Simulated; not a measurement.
# Te2P2O9: the cost of one run

Program: an electronic-structure code. Level of theory: DFT PBE, scalar-relativistic, plane waves, PAW. These are calculated values, not measurements.

1 further run of the same task is left out (it didn't finish).

### 1 Starting point

It takes space group Cc (No. 9, monoclinic). The conventional cell has a = 5.382 Å, b = 13.699 Å, c = 9.587 Å, α = 90.00°, β = 103.68°, γ = 90.00°. Around Te (site symmetry 1) lie 5 O at 1.91 to 2.23 Å. Te (site symmetry 1) is surrounded by 5 O at 1.92 to 2.12 Å. P (site symmetry 1) has 4 O at 1.54 to 1.56 Å as nearest neighbours. Around O (site symmetry 1) lie 1 P at 1.54 Å. Around O (site symmetry 1) lie 1 P at 1.56 Å. Only part of the 13 independent sites is listed.

As a file:

```xyz
26
Lattice="2.6909 -6.8495 0.0000 2.6909 6.8495 0.0000 -2.2675 0.0000 9.3146" Properties=species:S:1:pos:R:3 pbc="T T T"
Te    1.7067    3.9764    0.6063
Te    0.5730   -3.9764    5.2636
Te    2.3873    0.4073    2.8073
Te    1.2536   -0.4073    7.4646
P    -0.2916   -1.3276    3.3598
P    -1.4253    1.3276    8.0170
P     2.2841   -4.3412    2.4935
P     1.1504    4.3412    7.1508
O     2.2709    4.0535    3.7948
O     1.1371   -4.0535    8.4520
O     2.5362   -2.9535    1.8294
O     1.4025    2.9535    6.4867
O     1.0447    4.2344    8.6793
O     2.1784   -4.2344    4.0220
O     2.4028    5.5810    1.8005
O     1.2690   -5.5810    6.4578
O     1.1521   -1.4850    9.0472
O     2.2858    1.4850    4.3900
O     0.7862    1.5850    2.1163
O    -0.3476   -1.5850    6.7736
O     1.0410   -0.7274    3.9037
O    -0.0928    0.7274    8.5610
O     3.9066   -0.4863    3.8935
O     2.7729    0.4863    8.5508
O     3.6363    1.9069    1.9710
O     2.5025   -1.9069    6.6282
```

The structure comes from the Crystallography Open Database.

### 2 A distortion that keeps the symmetry

Against the listed cell: strain xx, yy, zz, yz, xz, xy = +0.2, +1.2, +2.2, +0.0, -0.6, +0.0 %; atoms moved by 0.15 Å root mean square, at most 0.30 Å.

input.yaml

```yaml
crystal:
  lattice:
    - [2.697139185, -6.932721425, -0.016576252]
    - [2.697139185, 6.932721425, -0.016576252]
    - [-2.3301395069, 0.0, 9.5355033583]
  atoms:
    - { symbol: Te, position: [0.057699629, 0.6235612181, 0.0509907354] }
    - { symbol: Te, position: [0.6235612181, 0.057699629, 0.5509907354] }
    - { symbol: Te, position: [0.5209025857, 0.5944079855, 0.3066195111] }
    - { symbol: Te, position: [0.5944079855, 0.5209025857, 0.8066195111] }
    - { symbol: P, position: [0.2113879154, 0.0246843956, 0.3774172604] }
    - { symbol: P, position: [0.0246843956, 0.2113879154, 0.8774172604] }
    - { symbol: P, position: [0.8457431574, 0.2041196221, 0.2753190482] }
    - { symbol: P, position: [0.2041196221, 0.8457431574, 0.7753190482] }
    - { symbol: O, position: [0.2881426184, 0.889817382, 0.4072424558] }
    - { symbol: O, position: [0.889817382, 0.2881426184, 0.9072424558] }
    - { symbol: O, position: [0.7785307711, 0.3577895937, 0.1901370405] }
    - { symbol: O, position: [0.3577895937, 0.7785307711, 0.6901370405] }
    - { symbol: O, position: [0.2804062547, 0.9221000396, 0.930902138] }
    - { symbol: O, position: [0.9221000396, 0.2804062547, 0.430902138] }
    - { symbol: O, position: [0.113599628, 0.9352655848, 0.189387878] }
    - { symbol: O, position: [0.9352655848, 0.113599628, 0.689387878] }
    - { symbol: O, position: [0.6887062134, 0.4873181133, 0.9443060207] }
    - { symbol: O, position: [0.4873181133, 0.6887062134, 0.4443060207] }
    - { symbol: O, position: [0.1125069293, 0.3683624023, 0.2315906034] }
    - { symbol: O, position: [0.3683624023, 0.1125069293, 0.7315906034] }
    - { symbol: O, position: [0.439609071, 0.3368738996, 0.4234805504] }
    - { symbol: O, position: [0.3368738996, 0.439609071, 0.9234805504] }
    - { symbol: O, position: [0.9412996246, 0.8735077058, 0.4218921306] }
    - { symbol: O, position: [0.8735077058, 0.9412996246, 0.9218921306] }
    - { symbol: O, position: [0.6272892899, 0.9048083697, 0.2216946274] }
    - { symbol: O, position: [0.9048083697, 0.6272892899, 0.7216946274] }
basis:
  ecutwfc: 420
kpoints:
  mp_grid: { grid: [6, 6, 4] }
hamiltonian:
  xc: pbe
scf:
  occupations: { method: gaussian, width: 0.02 }
output:
  forces: true
  stress: true
  eigenvalues: true
```

The run is started by

```sh
dft run input.yaml --threads 4 --pin off --max-ram 7168MiB --backend cpu --events-out ev --progress --plain --runs-dir out
```

What time and memory should one allow on 4 threads of Arm Neoverse N1, shared host?

About 2.2 min, with a peak of 2 GiB.
